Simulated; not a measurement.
## Structure search for CdCuO5

All numbers below come from an electronic-structure code, DFT PBE, scalar-relativistic, plane waves, PAW. All cells share a 420 eV cutoff and Γ-centred k meshes spaced at most about 0.3 Å⁻¹ (about 0.25 or finer for metals, 2π included). Spin is collinear in cells that carry moments; the others ran without spin or lost their moments.

The zero of energy is the elements' standard structures at the same level (O₂ as a molecule); no fitted shifts are applied.

Temperature and zero-point effects are left out. The comparison covers the computed candidates alone. For metals, differences of a few meV/atom aren't resolved. No dispersion correction is applied, so the spacing and binding between layers, chains or molecules are poorly described (Cmmm at 21.0 Å³/atom, P3m1, Cmmm at 20.9 Å³/atom, P4mm), and this can change margins and order among such cells. In such compounds of Cu a zero gap at this level may well be an artefact, since no Hubbard U is applied. In Cmmm at 20.9 Å³/atom, P4mm an odd number of electrons in the primitive cell allows no gap without spin; a larger cell or a magnetic state could open one. A magnetic state wasn't ruled out in cells without spin, among them P4/nmm, P4mm. Another magnetic order may lie lower.

Invented guesses were relaxed alike, and ends that match in structure, energy and magnetic state were merged. ΔE counts from the first row. Coordination counts O atoms around Cd and Cu (those within 1.25 times the shortest such distance or 1.15 times the sum of covalent radii, 1.27 where that leaves under three; a plus sign parts nearer from farther groups; the shortest distance is added where it exceeds 1.18 times the sum of covalent radii). The ends were matched against large subsets of the Crystallography Open Database and the Materials Project, so a missing match doesn't prove that a structure is unreported.

```tsv
#	reached from	type and space group	atoms	Å³/atom	coordination	ΔE (meV/atom)	gap on mesh (eV)	moments	in databases
1	random cell	Cmmm (No. 65)	7	21.0	Cd 2, Cu 4	0	0.00	parallel, 0.2 μB	no match
2	a cell proposed by chemical analogy, changed on relaxing	P4/nmm (No. 129)	14	10.9	Cd 8+4 from 2.6 Å, Cu 6	25	0.00	none	no match
3	a cell proposed by chemical analogy	P3m1 (No. 156)	7	13.8	Cd 6, Cu 3+3	47	0.00	parallel, 0.3 μB	no match
4	random cell	Cmmm (No. 65)	7	20.9	Cd 2, Cu 4	47	0.00	none	no match
5	a cell proposed by chemical analogy	P4mm (No. 99)	7	12.2	Cd 5+1, Cu 1+1+4	93	0.00	none	no match
6	random cell	P4/mmm (No. 123)	7	12.6	Cd 8 from 2.5 Å, Cu 2	171	0.00	parallel, 0.6 μB	no match
```

The lowest: Space group Cmmm (No. 65), orthorhombic, a = 3.871 Å, b = 12.997 Å, c = 5.847 Å. Cd has 2 O at 1.94 Å; Cu has 4 O at 1.95 Å; O on a site of symmetry mmm has 2 Cd at 1.94 Å; O on a site of symmetry m has 1 O at 1.31 Å and 1 Cu at 1.95 Å. Its energy over the elements is −0.12 eV/atom. Whether it is stable depends on the other phases of the system, which aren't compared here. An observed structure of this formula, if there is one, may be missing.

```cif
data_structure
_symmetry_space_group_name_H-M 'P 1'
_symmetry_Int_Tables_number 1
_cell_length_a 6.7806
_cell_length_b 6.7806
_cell_length_c 5.8474
_cell_angle_alpha 90.000
_cell_angle_beta 90.000
_cell_angle_gamma 146.832
_cell_volume 147.08
loop_
_atom_site_label
_atom_site_type_symbol
_atom_site_fract_x
_atom_site_fract_y
_atom_site_fract_z
_atom_site_occupancy
Cd1 Cd 0.50000 0.50000 0.00000 1
Cu1 Cu 0.00000 0.00000 0.50000 1
O1 O 0.00000 0.00000 0.00000 1
O2 O 0.44385 0.21780 0.50000 1
O3 O 0.55615 0.78220 0.50000 1
O4 O 0.78220 0.55615 0.50000 1
O5 O 0.21780 0.44385 0.50000 1
```

The second: Space group P4/nmm (No. 129), tetragonal, a = 6.262 Å, c = 3.878 Å. Around Cd lie 8 O at 2.57 Å and 4 O at 3.18 Å; Cu has 6 O at 1.90–1.98 Å; O on a site of symmetry m has 1 O at 1.40 Å, 1 Cu at 1.97 Å, 2 O at 2.56–2.61 Å, 2 Cd at 2.57 Å and 1 O at 2.70 Å; O on a site of symmetry 4mm is surrounded by 2 Cu at 1.90–1.98 Å. Counting O atoms around Cd and Cu, the first has Cd 2, Cu 4 and the second has Cd 8+4 from 2.6 Å, Cu 6. The first and the second both hold O–O pairs. Cells relaxed within their symmetry can be saddle points. Some types were kept out of the candidates beforehand, so the set may lack a known form.
